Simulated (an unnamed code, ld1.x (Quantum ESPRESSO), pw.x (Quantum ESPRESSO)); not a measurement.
**pw.x on fcc V: one setting changed**

Potential: norm-conserving Troullier–Martins (Kleinman–Bylander form), ld1.x (Quantum ESPRESSO) 7.5, PBE; core [Ar], reference 3d3 4s0 4p0; waves: 4s (bound, empty): rc 2.00 bohr; 4p (bound, empty): rc 2.40 bohr; 3d (bound): rc 2.35 bohr; local part: all-electron potential smoothed inside 2.20 bohr (lloc = -2); core correction: Bessel-smoothed model core inside 1.10 bohr.

The reference run (k-mesh 15³, cutoffs 60/240 Ry, Fermi–Dirac 0.01 Ry, mixing_beta 0.4, conv_thr 1e-9, no spin) gives 0.66 GPa at 13.969 Å³/atom, where all-electron LAPW gives -0.35 GPa. This run, with its own iteration cap, changes tot_charge to 3, a wrong or extreme entry chosen on purpose.

```
&control
  calculation='scf', prefix='x', pseudo_dir='./', outdir='./tmp', tstress=.true., disk_io='none'
/
&system
  ibrav=0, nat=1, ntyp=1, ecutwfc=60, ecutrho=240, nbnd=9,
  occupations='smearing', smearing='fd', degauss=0.01, tot_charge=3
/
&electrons
  conv_thr=1e-09, mixing_beta=0.4, electron_maxstep=70
/
ATOMIC_SPECIES
V 1.0 V.UPF
CELL_PARAMETERS angstrom
  0.00000000 1.91151821 1.91151821
  1.91151821 0.00000000 1.91151821
  1.91151821 1.91151821 0.00000000
ATOMIC_POSITIONS crystal
V 0.0000 0.0000 0.0000
K_POINTS automatic
15 15 15 0 0 0
```

```bash
pw.x < V.scf.in > V.scf.out
```

Task: How does the run end?

Result: It converges in 7 iterations; the free energy moves by -29.85 eV/atom and the pressure by -454.43 GPa. The cell is charged against a uniform background, so energy and pressure depend on the zero of the potential and are not those of the crystal.

```
Message from routine setup:
     using ibrav=0 with symmetry is DISCOURAGED, use correct ibrav instead
     lattice parameter (alat)  =       5.1085  a.u.
     unit-cell volume          =      94.2675 (a.u.)^3
     number of electrons       =         2.00
     number of Kohn-Sham states=            9
     kinetic-energy cutoff     =      60.0000  Ry
     charge density cutoff     =     240.0000  Ry
     scf convergence threshold =      1.0E-09
     Exchange-correlation= PBE
     number of k points=   120  Fermi-Dirac smearing, width (Ry)=  0.0100
     iteration #  1     ecut=    60.00 Ry     beta= 0.40
     total energy              =     -32.31417304 Ry
     estimated scf accuracy    <       0.07561795 Ry
     iteration #  2     ecut=    60.00 Ry     beta= 0.40
     total energy              =     -32.31216154 Ry
     estimated scf accuracy    <       0.01314828 Ry
     iteration #  3     ecut=    60.00 Ry     beta= 0.40
     total energy              =     -32.31395667 Ry
     estimated scf accuracy    <       0.00013358 Ry
     iteration #  4     ecut=    60.00 Ry     beta= 0.40
     total energy              =     -32.31396451 Ry
     estimated scf accuracy    <       0.00005755 Ry
     iteration #  5     ecut=    60.00 Ry     beta= 0.40
     total energy              =     -32.31397302 Ry
     estimated scf accuracy    <       0.00000013 Ry
     iteration #  6     ecut=    60.00 Ry     beta= 0.40
     total energy              =     -32.31397314 Ry
     estimated scf accuracy    <       0.00000002 Ry
     iteration #  7     ecut=    60.00 Ry     beta= 0.40
     the Fermi energy is     9.1193 ev
!    total energy              =     -32.31397314 Ry
     estimated scf accuracy    <          3.7E-10 Ry
     smearing contrib. (-TS)   =      -0.01148862 Ry
     The total energy is F=E-TS. E is the sum of the following terms:
     one-electron contribution =       3.35168370 Ry
     hartree contribution      =       0.25853886 Ry
     xc contribution           =     -20.04701644 Ry
     ewald contribution        =     -15.86569064 Ry
     convergence has been achieved in   7 iterations
          total   stress  (Ry/bohr**3)                   (kbar)     P=    -4537.69
     Message from routine punch:
     Nothing written, as per user request (disk_io='none')
```

The run took about 10 s on one core of a shared host (Neoverse-N1, 64 threads, 498 GiB, load 17).
